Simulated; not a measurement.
# Structure optimisation: manganese, simple cubic

Theory: DFT, PBEsol, plane waves (420 eV) with PAW, scalar-relativistic. (PAW data from PBE, frozen cores regenerated.)

k-point mesh 13×13×13, Fermi-Dirac smearing 0.1 eV, no spin polarisation. Cell and atoms relax.

Starting structure:

```yaml
crystal:
  lattice:
    - [2.3324620846, 0.0, 0.0]
    - [0.0, 2.3324620846, 0.0]
    - [0.0, 0.0, 2.3324620846]
  atoms:
    - { symbol: Mn, position: [0.0, 0.0, 0.0] }
hamiltonian:
  xc: pbesol
  pseudopotentials:
    kind: paw
    paw:
      Mn: "pseudopotentials/Mn.paw"
basis:
  ecutwfc: 420
  fft_grid_basis: typed
kpoints:
  mp_grid: { grid: [13, 13, 13], shift: [0, 0, 0] }
magnetization:
  spin_polarized: false
scf:
  occupations: { method: fermi_dirac, width: 0.1 }
relax:
  max_steps: 60
  f_tol: 0.01
  cell: {}
```

**Question.** What cell does the relaxation end in?

**Answer.** Pm-3m with a = 2.253 Å; 11.44 Å³ per atom against 12.69 at the start (-9.9 %).

**Question.** How much energy does the relaxation gain?

**Answer.** 82.8 meV per atom.

Path of the relaxation (the plane waves are chosen anew near the end, which can shift the energy a little):

```tsv
step	E − E(final) (meV/atom)	V (Å³/atom)	P (GPa)	max force (eV/Å)
0	82.82	12.689	-19.36	0.000
1	11.39	11.879	-8.12	0.000
2	0.22	11.355	1.75	0.000
3	-0.22	11.439	0.00	0.000
4	0.00	11.439	0.01	0.000
```

Spin polarisation is off here; a magnetic state may lie lower.

The PBEsol relaxation behind this took 1.9 s (wall time) on 2 threads (processor not recorded). The program was a development build.
